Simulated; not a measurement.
## LaBr3 in the BiF3-type structure

The computed numbers are results of PBE, scalar-relativistic (no spin polarisation) in a plane-wave PAW code at 420 eV, Γ-centred 8×8×8 mesh, 0.05 eV Gaussian smearing. The datasets are the program's generated set soft_2.

```
CELL_PARAMETERS angstrom
0.00000 3.79147 3.79147
3.79147 0.00000 3.79147
3.79147 3.79147 0.00000
ATOMIC_POSITIONS crystal
La 0.00000 0.00000 0.00000
Br 0.50000 0.50000 0.50000
Br 0.25000 0.25000 0.25000
Br 0.75000 0.75000 0.75000
```

The start was a prototype's sites filled with these elements. The Crystallography Open Database lists the compound in space group P63/m, so this is a trial structure.

The cell is relaxed to zero pressure at this level.

Path: Γ–X–U | K–Γ–L–W–X, with Γ = (0.000, 0.000, 0.000), X = (0.500, 0.000, 0.500), U = (0.625, 0.250, 0.625), K = (0.375, 0.375, 0.750), L = (0.500, 0.500, 0.500), W = (0.500, 0.250, 0.750) in reciprocal vectors of the calculation's cell.

Task: Is it a metal or an insulator, and if it has a gap, where are the band edges on this path?

Result: An insulator with a gap of 1.79 eV on the path, the valence band topping at X and the conduction band bottoming at X; the smallest direct gap is 1.79 eV.

Levels between -3 and 5 eV from the Fermi level at the path's named points:
| point | below E_F (eV) | above E_F (eV) |
| --- | --- | --- |
| Γ | -1.28 -1.28 -1.28 | 1.00 1.00 1.00 1.03 1.12 1.12 1.12 1.21 1.21 3.40 4.29 4.29 4.29 |
| X | -2.73 -2.73 -2.27 -2.22 -0.90 -0.90 | 0.89 1.01 1.01 1.02 1.12 1.12 1.17 1.89 2.06 2.08 3.02 3.02 |
| U and K | -2.43 -1.43 -1.16 -1.02 | 0.94 0.98 0.99 1.00 1.03 1.07 1.16 2.08 2.53 2.63 2.91 3.18 |
| L | -1.50 -1.50 -1.05 | 0.95 0.95 0.95 1.01 1.06 1.06 1.09 2.56 2.92 2.92 3.81 3.81 |
| W | -2.63 -2.40 -1.37 -1.37 -1.16 | 0.96 0.96 0.96 1.01 1.05 1.05 1.15 2.26 2.62 2.79 2.79 3.17 |

Formal charges La³⁺, Br⁻ balance and leave closed shells on every ion, so a band insulator is expected, and the gap is 1.79 eV.

Within 0.6 eV of the edges the projected states are 91 % Br 4p at the top of the valence band and 97 % La 4f at the bottom of the conduction band. The gap runs from the anion's p states to empty La levels; semilocal functionals put empty 4f levels too low, so in the real crystal the edge is more likely La 5d.

Kohn–Sham gaps of semilocal functionals lie under measured ones, often by a third or more. Spin–orbit coupling, which matters for such heavy elements, is left out. A displaced or strained copy of the relaxed cell lay 0.6 meV/atom lower, so the structure isn't a true minimum at this level.

Time and hardware: of two timed runs behind this (PBE single point; inputs of 4 atoms), the shorter took 6.6 s of wall time and the longer 15 s, on 2 threads of Arm Neoverse V2. Launch command: `dft run input.yaml --threads 2 --pin off --max-ram 2662MiB --backend cpu --events-out ev --progress --plain --runs-dir out`. The hosts were shared, so the times are rough. The program was a development build.
